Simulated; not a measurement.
ThAs (rocksalt start) from one functional to the next

The compound was started in one structure type and brought to zero pressure at each level (plane-wave PAW code unnamed, Gaussian smearing of 0.05 eV, scalar-relativistic unless SOC, spin–orbit coupling, is named; HSE06 only scales a shape relaxed with PBE on its coarser mesh).

Whether the compound forms in this structure isn't claimed.

The cell at PBE (neighbours within 15 % of each site's shortest distance, so a longer bond may be listed from one end only): Symmetry: Fm-3m, No. 225, cubic system. The conventional cell has a = 6.010 Å, b = 6.010 Å, c = 6.010 Å, α = 90.00°, β = 90.00°, γ = 90.00°. Th (site symmetry m-3m) has 6 As at 3.01 Å as nearest neighbours. As (site symmetry m-3m) is surrounded by 6 Th at 3.01 Å.

| level | cutoff (eV) | k-mesh | final group | a (Å) | V (Å³/atom) | gap (eV) | B0 (GPa) | E_f (eV/atom) |
| --- | --- | --- | --- | --- | --- | --- | --- | --- |
| PBE | 420 | 10×10×10 | Fm-3m | 6.010 | 27.14 | metal | 100 | -1.39 |
| HSE06 | 420 | 6×6×6 | Fm-3m | 5.984 | 26.79 | metal | 109 | – |

Q: Predict the results of r²SCAN (500 eV, 10×10×10 mesh).

A: final group Fm-3m, a (Å) 6.012, V (Å³/atom) 27.16, gap (eV) metal, B0 (GPa) 105.

Volumes against PBE: r²SCAN +0.1 %, HSE06 −1.3 %. For a metal the mesh of the hybrid run is coarse.

Spin–orbit coupling is left out, which matters for the heaviest elements here. The PAW datasets are PBE ones. E_f is the formation energy from the elements run alike, at 0 K, without zero-point energy or dispersion between the molecules, chains or layers of the solid elements; it is good to about 0.01 eV/atom as a calculation.

All runs used the PAW datasets of the set soft_2.

Wall times with 2 atoms in the input, where recorded: PBE single point (8 runs), 1.8 to 14 s each on 2 threads (processor not recorded); r2SCAN single point (6 runs), 6.6 to 22 s each on 2 threads (processor not recorded); HSE06 single point (5 runs), 24 s to 2.8 min each on 4 threads of Arm Neoverse V1. The times give a sense of scale, and aren't a controlled comparison. Some hosts were shared, and the program was a development build.
